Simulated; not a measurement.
**Which arrangement of a defect in α-quartz SiO2 is lowest?**

Calculated with an electronic-structure code (density functional theory, PAW, plane waves); no spin–orbit coupling unless a column names it. Supercell Na2Si22O48, charge 0, a = 9.902 Å, b = 9.902 Å, c = 10.886 Å, α = 90.00°, β = 90.00°, γ = 120.00°, the single k point (¼, ¼, ¼). All starts hold the same atoms, so total energies compare directly. Each was relaxed with PBEsol in a fixed cell; other functionals are single points on PBEsol atoms.

Starts (places in fractions of the cell):
- start 1: Na started on a Si site and Na started on a Si site, 4.40 Å apart at the start at (0.265, 0.265, 0.500; 0.235, 0.000, 0.167)
- start 2: Na started on a Si site and Na started on a Si site, 3.08 Å apart at the start at (0.265, 0.265, 0.500; 0.235, 0.000, 0.667)
- start 3: Na started on a Si site and Na started on a Si site, 4.43 Å apart at the start at (0.265, 0.265, 0.500; 0.735, 0.500, 0.667)
- start 4: Na started on a Si site and Na started on a Si site, 7.36 Å apart at the start at (0.265, 0.265, 0.500; 0.265, 0.765, 0.000)

Question: Which start is likely to end lowest, and by about how much?

Answer: PBEsol: start 2, by 3.46 eV over the next; r²SCAN: start 2, by 3.56 eV over the next.

```tsv
start	PBEsol energy above the lowest (eV)	r²SCAN energy above the lowest (eV)	moment (μB, PBEsol)	nearest atoms at the end (Å)
start 1	3.64	3.62	6.0‡	O 2.14, O 2.21, O 2.26, O 2.27
start 2	0.00	0.00	4.0‡	O 2.22, O 2.27, O 2.33, O 2.37
start 3	3.58	3.56	6.0‡	O 2.19, O 2.19, O 2.19, O 2.23
start 4	3.46	3.57	6.0‡	O 2.17, O 2.17, O 2.29, O 2.29
```

The functionals agree on the lowest. By r²SCAN the Boltzmann weight of the second against the lowest is about 1e-18 at 1000 K, before site counts and vibrations. Against the farthest pair that the cell allows (start 4), the nearest (start 2) lies 3.57 eV lower; the far pair isn't yet free of its partner and images. In start 1, start 2, start 4 an atom moved over 1.2 Å, so the end is another structure than the start's name says. The ends differ in spin, and semilocal functionals are unreliable for the order of spin states.

Nearest atoms count from the first placed atom, else from the first vacant site. Each end is a point of small forces, not tested as a minimum, and a lower structure may exist that no start reached.

‡ the moment rose above its start, and no run at lower spin was made to compare.

Wall times with 72 atoms in the input: r2SCAN single point (4 runs), 6.3 to 31 s each; PBEsol relaxation (4 runs), 18 to 45 s each. They ran on one NVIDIA GB200 GPU, with 8 threads of Arm Neoverse V2. Launch command: `dft run in.yaml --threads 8 --pin off --max-ram 118750MiB --runs-dir r --events-out ev --progress --plain --backend cuda --devices 0, --max-vram 170GiB`. This isn't a like-for-like benchmark. The hosts were shared, and the program was a development build.
